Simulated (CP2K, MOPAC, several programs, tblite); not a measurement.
Energy against volume for CaO, CsCl type, at fixed shape and fractional coordinates, computed by several methods (PBE and r2SCAN, where shown, with plane waves in the unnamed code); the cell shown is that of r2SCAN. Space group Pm-3m (No. 221), cubic; conventional cell a = 2.903 Å, 12.24 Å³ an atom. Ca is surrounded by 8 O at 2.51 Å; O is surrounded by 8 Ca at 2.51 Å. No spin polarisation. The prototype was imposed, so other structures may be more stable. Energies count from each curve's lowest point; fits are third-order Birch-Murnaghan.

```cif
data_structure
_symmetry_space_group_name_H-M 'Pm-3m'
_symmetry_Int_Tables_number 221
_cell_length_a 2.9032
_cell_length_b 2.9032
_cell_length_c 2.9032
_cell_angle_alpha 90.000
_cell_angle_beta 90.000
_cell_angle_gamma 90.000
_cell_volume 24.47
loop_
_atom_site_label
_atom_site_type_symbol
_atom_site_symmetry_multiplicity
_atom_site_Wyckoff_symbol
_atom_site_fract_x
_atom_site_fract_y
_atom_site_fract_z
_atom_site_occupancy
Ca1 Ca 1 a 0.00000 0.00000 0.00000 1
O1 O 1 b 0.50000 0.50000 0.50000 1
```

PBE/SZV (CP2K), on the shape of the cell shown:
```tsv
V (Å³/atom)	E (meV/atom)
10.767	888.15
11.501	563.06
12.235	317.83
12.969	133.47
13.703	0.00
```
The lowest point is an end point, so the minimum isn't bracketed.

GFN2-xTB (tblite), on the shape of the cell shown, as a cluster of 54 atoms at the zone centre:
```
V (Å³/atom)  E (meV/atom)
     10.767          0.00
     11.501         54.59
     12.235        132.28
     12.969        218.91
     13.703        304.95
```
This method gives a far smaller gap than DFT, or none.
The lowest point is an end point, so the minimum isn't bracketed.

PBE/DZVP (CP2K), on the shape of the cell shown:
```
V (Å³/atom)  E (meV/atom)
     10.767        148.62
     11.501         55.42
     12.235         10.09
     12.969          0.00
     13.703         19.27
```
V₀ = 12.82 Å³ an atom and B₀ = 113 GPa.

PM7 (MOPAC), on the shape of the cell shown, as a cluster of 54 atoms at the zone centre:

| V (Å³/atom) | E (meV/atom) |
| --- | --- |
| 10.767 | 214.60 |
| 11.501 | 51.16 |
| 12.235 | 0.00 |
| 12.969 | 7.16 |
| 13.703 | 68.52 |

The points scatter about a smooth fit, a numerical artefact, so no fit is quoted.

GFN1-xTB (tblite), on the shape of the cell shown, as a cluster of 54 atoms at the zone centre:
```csv
V (Å³/atom),E (meV/atom)
10.767,434.62
11.501,222.07
12.235,93.73
12.969,25.56
13.703,0.00
```
This method gives a far smaller gap than DFT, or none.
The lowest point is an end point, so the minimum isn't bracketed.

Wall-clock times, where recorded: PBE single point in CP2K (10 runs, 2 atoms), 3.2 to 9 s each on 2 threads. They ran on Arm Neoverse V1. Each time covers all that its run computed. The hosts were shared with other jobs, which can slow a run.
